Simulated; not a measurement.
**Property card for CrSi₈Mo₃**

Method: DFT PBE, scalar-relativistic, plane waves, PAW.

Settings: cutoff 420 eV, Γ-centred mesh 8×8×6 on the computed 12-atom cell, Gaussian smearing of 0.10 eV; no spin polarisation.

The structure is relaxed at this level of theory with its symmetry kept, and needn't be the ground state of this composition.

```cif
data_structure
_symmetry_space_group_name_H-M 'P 1'
_symmetry_Int_Tables_number 1
_cell_length_a 4.5097
_cell_length_b 4.5097
_cell_length_c 7.7969
_cell_angle_alpha 90.000
_cell_angle_beta 90.000
_cell_angle_gamma 90.000
_cell_volume 158.57
loop_
_atom_site_label
_atom_site_type_symbol
_atom_site_fract_x
_atom_site_fract_y
_atom_site_fract_z
_atom_site_occupancy
Cr1 Cr 0.00000 0.00000 0.50000 1
Si1 Si 0.00000 0.50000 0.66155 1
Si2 Si 0.00000 0.00000 0.17030 1
Si3 Si 0.50000 0.50000 0.16578 1
Si4 Si 0.50000 0.00000 0.66155 1
Si5 Si 0.00000 0.50000 0.33845 1
Si6 Si 0.00000 0.00000 0.82970 1
Si7 Si 0.50000 0.50000 0.83422 1
Si8 Si 0.50000 0.00000 0.33845 1
Mo1 Mo 0.00000 0.50000 0.00000 1
Mo2 Mo 0.50000 0.50000 0.50000 1
Mo3 Mo 0.50000 0.00000 0.00000 1
```

* Space group: P4/mmm (No. 123)
* Volume per atom: 13.21 Å³
* Formation energy from the elements' standard states (uncorrected): -0.445 eV/atom
* Kohn–Sham band gap: none (metal)
* Density of states at the Fermi level: 1.3 states/eV per cell
* Orbital (Löwdin) character within 0.5 eV of the Fermi level: Mo 4d 43 %, Cr 3d 33 %, Si 3p 18 %

Spin polarisation was left out, and a magnetic state may lie lower.

The cell was found from a structure generator's guess, not taken from experiment. Löwdin shares on free-atom orbitals overweight diffuse shells.

Wall times with 12 atoms in the input, where recorded: PBE cell relaxation, 9.4 s; PBE single point, 17 s. They ran on 4 threads of Intel Xeon 6975P-C (Granite Rapids). Launch command: `dft run input.yaml --threads 4 --pin off --max-ram 8192MiB --backend cpu --events-out ev --progress --plain --runs-dir out`. Each time covers all that its run computed. The hosts were shared with other jobs. The program was a development build.
